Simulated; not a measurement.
## Two states of YCrF6

```
CELL_PARAMETERS angstrom
3.51110 2.03613 2.27515
-3.50313 2.02767 2.27035
-0.00334 -4.05856 2.26805
ATOMIC_POSITIONS crystal
Y 0.49177 0.50032 0.50822
F 0.26392 0.89135 0.25881
F 0.26128 0.27147 0.89368
F 0.89165 0.26952 0.26365
F 0.74814 0.11581 0.72550
F 0.11230 0.74879 0.74037
F 0.74582 0.72703 0.11314
Cr 0.99785 0.00841 0.99752
```

Method: PBE, with U_eff = 3.69 eV on Cr d (all-electron-ortho-atomic projectors); PAW, plane waves to 420 eV, 4×4×4 (shifted by 0.5, 0.5, 0.5 steps) mesh, methfessel-paxton occupations (width 0.2393 eV), atoms fixed.

State A: no moments (no spin polarisation). State B: Cr8 up (collinear spin).

Problem. Compare the two self-consistent states.

Solution. State B is lower by 372.5 meV an atom at zero smearing; in free energy at this smearing B lies -371.0 meV an atom from A.

| state | free energy (meV/atom) | largest moment in a small sphere (μB) | net moment (μB/cell) | gap on mesh (eV) | pressure (GPa) | largest force (eV/Å) |
| --- | --- | --- | --- | --- | --- | --- |
| A | 371.0 | 0.00 | 0.00 | metal | 9.6 | 4.23 |
| B | 0.0 | 2.19 | 3.00 | 2.89 | 11.3 | 4.66 |

Origin: a cell with some sites substituted, so it need not be a known compound. Caveats: an odd or shifted mesh can miss the band edges, so this level's true gap may be smaller; atoms or cell far from equilibrium; wide smearing; odd electron count without spin polarisation, so a magnetic state may lie lower; the k mesh is coarse if the cell is a metal.

Cost: of two timed runs behind this (inputs of 8 atoms), the shorter needed 39 s of wall time and the longer 42 s, on one thread (processor not recorded). The program was a development build.
